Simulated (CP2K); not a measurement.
## AgAu under changes of volume

One of the cells (17.836 Å³/atom); the others are scaled copies at fixed shape and fractional positions:

```
Ag Au
1.0
     2.91800    0.00000    0.00000
     0.00000    2.91800    0.00000
     0.00000    0.00000    4.18952
Ag Au
1 1
Direct
  0.00000 0.00000 0.00000
  0.50000 0.50000 0.50000
```

The cell was built by a generator and needn't be a form met in nature.

```yaml
Program: CP2K 2026.2
Functional: PBE
Potentials_or_basis: POTENTIAL_UZH Ag GTH-PBE-q11, Au GTH-PBE-q11; TZVP-MOLOPT-PBE-GTH basis
Density_cutoff: 6803 eV
k_mesh: 9 × 9 × 6
Occupations: fermi-dirac, width 0.05 eV
Spin: no spin polarisation
```

| volume (Å³/atom) | energy over the lowest point (meV/atom) | pressure (GPa) |
| --- | --- | --- |
| 16.766 | ? | ? |
| 17.123 | 20.31 | 7.3 |
| 17.480 | 7.48 | 4.3 |
| 17.836 | 0.97 | 1.6 |
| 18.193 | 0.00 | -0.7 |
| 18.550 | 3.86 | -2.7 |
| 18.906 | 11.90 | -4.5 |

**Question.** What does the run at 16.766 Å³/atom give?

**Answer.** Energy over the lowest point 40.37 meV/atom; pressure 10.8 GPa.

Worked out: A Birch-Murnaghan fit of order 3 (a polynomial in V^(-2/3)) to the other rows has its minimum at 18.08 Å³/atom with B0 = V·E''(V) = 115 GPa and B' = 5.9 at fixed shape and positions, which overstates the stiffness. It gives 40.40 meV/atom at 16.766 Å³/atom, against the run's 40.37, and -dE/dV = 10.8 GPa, against 10.8.

Energies are extrapolated to zero smearing.

Caveats: with these potentials and basis sets, volumes of gold and of layered tellurides can stand 1.5 % and more from those of plane-wave programs; the basis of atomic orbitals isn't converged, which shifts pressures, moduli and gaps.

Cost: 7 timed runs behind this (PBE single point; inputs of 2 atoms) took 77 s to 1.8 min of wall time each (median 95 s), on one thread of Arm Neoverse V2. Launch command: `OMP_NUM_THREADS=1 cp2k.psmp -i agau_eos.inp -o agau_eos.out`. The hosts were shared with other jobs.
